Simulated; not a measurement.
## Cell size: an Al vacancy in wurtzite AlN, PBEsol

Calculated with an electronic-structure code (density functional theory, PAW, plane waves); no spin–orbit coupling unless a column names it. The same defect in supercells of different size, relaxed with PBEsol. Formation energies against the elements, Fermi level at the valence top; assumed dielectric constant 8.5.

```tsv
charge	atoms	k point	without corrections (eV)	monopole (eV)	alignment (eV)	corrected (eV)	moment (μB)	wall time, shared host (relaxation)
−2	95	(¼, ¼, ¼)	10.94	0.95	0.36	12.25	1.0	6.2 s on NVIDIA GB200
−2	287	(¼, ¼, ¼)	11.47	0.65	0.11	12.23	1.0	110 s on NVIDIA GB300
```

How far do the cells differ, before and after the corrections?

q = −2: 0.53 eV before, 0.02 eV after.

The corrections remove nearly all of the cell-size dependence: the two formation energies differ by 0.53 eV before them and by only 0.02 eV after. The uncorrected energy is too low, and more so in the smaller cell, because the periodically repeated charge is stabilised by the compensating background. The monopole term falls roughly with inverse cell length and the alignment term roughly with inverse volume, as expected for a compact charge screened by the lattice and electrons.

The moment of 1.0 μB in both cells fits one hole left in the nitrogen 2p dangling-bond states, since the vacancy needs three electrons to fill them. It does not show whether that hole sits on one nitrogen or is shared among several.

The large formation energy belongs to a Fermi level at the valence top, where a doubly negative acceptor is least favourable; it falls as the Fermi level rises, so it does not imply that the vacancy is rare in n-type material. Agreement between the cells tests electrostatic convergence, not the functional's description of the hole.
